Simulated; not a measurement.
# Stability checks on a candidate for BeF2

The structure comes from a generated guess, relaxed at this level; another structure or a mixture of phases may lie lower.

All numbers below come from an electronic-structure code, DFT PBE, scalar-relativistic, plane waves, PAW. Plane waves to 420 eV, a 6×6×6 mesh through Γ for the 6-atom cell and 0.02 eV Gaussian smearing; no spin polarisation.

Space group Fd-3m:1 (No. 227). a = 7.200 Å, b = 7.200 Å, c = 7.200 Å, α = 90.00°, β = 90.00°, γ = 90.00°
| atom | site | symmetry | x | y | z |
| --- | --- | --- | --- | --- | --- |
| Be | 8a | -43m | 0.5000 | 0.0000 | 0.5000 |
| F | 16c | .-3m | 0.6250 | 0.8750 | 0.3750 |

Formation energies are uncorrected and refer to the elements' standard structures at the same level (F₂ as a molecule).

Task: These tests were run: energy against the elements; phonons on a 2×2×2 q mesh. What do they show?

Result:

```json
{"test": "energy against the elements", "result": "−3.248 eV/atom"}
{"test": "phonons on a 2×2×2 q mesh", "result": "imaginary modes down to 59i cm⁻¹"}
```

It fails one test: phonons on a 2×2×2 q mesh. So it isn't even a local minimum.

The run for the phonons used a 6×6×6 k mesh.

Wall time of the runs, where recorded: PBE single point (6 atoms), 1.1 s; PBE cell relaxation (2 runs, 6 atoms), 8.4 to 9.5 s each; PBE phonon run, 3.1 min. They ran on one thread of Arm Neoverse V1. This isn't a like-for-like benchmark. The hosts were shared, so the times are rough. The program was a development build.
